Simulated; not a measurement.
## SiAs: start and end of a relaxation

The guess for SiAs was made by a generator: ordered vacancies on the cation sites of antifluorite (R-3m, No. 166) (occupants of the shared sites, in ratio, Si: 2, vacant: 2). The dimensions are guesses.

start.cif

```cif
data_structure
_symmetry_space_group_name_H-M 'R-3m:H'
_symmetry_Int_Tables_number 166
_cell_length_a 3.8310
_cell_length_b 3.8310
_cell_length_c 18.7680
_cell_angle_alpha 90.000
_cell_angle_beta 90.000
_cell_angle_gamma 120.000
_cell_volume 238.55
loop_
_atom_site_label
_atom_site_type_symbol
_atom_site_symmetry_multiplicity
_atom_site_Wyckoff_symbol
_atom_site_fract_x
_atom_site_fract_y
_atom_site_fract_z
_atom_site_occupancy
Si1 Si 6 c 0.00000 0.00000 0.87500 1
As1 As 6 c 0.33333 0.66667 0.91667 1
```

All numbers below come from an electronic-structure code, DFT PBE, scalar-relativistic, plane waves, PAW. Cutoff 420 eV, Gaussian smearing, Γ-centred meshes. Cell and atoms relax first on a coarse mesh and then on a finer one. In between, the cell is made exact in the group found at 0.06 Å. In metals the finer mesh still leaves noise of several meV/atom or more. The steps can't lower the symmetry of their start. No spin polarisation.

end.cif

```cif
data_structure
_symmetry_space_group_name_H-M 'R-3m:H'
_symmetry_Int_Tables_number 166
_cell_length_a 4.2605
_cell_length_b 4.2605
_cell_length_c 19.1129
_cell_angle_alpha 90.000
_cell_angle_beta 90.000
_cell_angle_gamma 120.000
_cell_volume 300.46
loop_
_atom_site_label
_atom_site_type_symbol
_atom_site_symmetry_multiplicity
_atom_site_Wyckoff_symbol
_atom_site_fract_x
_atom_site_fract_y
_atom_site_fract_z
_atom_site_occupancy
Si1 Si 6 c 0.00000 0.00000 0.87950 1
As1 As 6 c 0.33333 0.66667 0.91464 1
```

The symmetry stays R-3m (No. 166). The volume per atom grows by 26.0 %, from 19.9 to 25.0 Å³. The shortest distance goes from 2.35 Å (Si–As) to 2.44 Å (Si–As). The energy falls by about 0.30 eV/atom (the start's value is from the coarse mesh).

* Volume per atom: 25.0 Å³
* Density: 3.4 g/cm³
* Formation energy: +0.23 eV/atom
* Gap on the 12×12×12 mesh of the 4-atom cell: 0 eV (a metal)

Energies over the elements count from the elements' standard structures at the same level, with no fitted energy shifts. The separate elements lie lower, so it is unstable against them.

The last run used Gaussian smearing of 0.10 eV. No dispersion correction is applied, so the spacing and binding between layers, chains or molecules are poorly described. The reference form of As is held partly by dispersion forces, which this level lacks. A structure relaxed within its symmetry needn't be a true minimum. In all, the 3 runs took 5.6 min on 1 thread of AMD EPYC (Zen 3) (shared host).
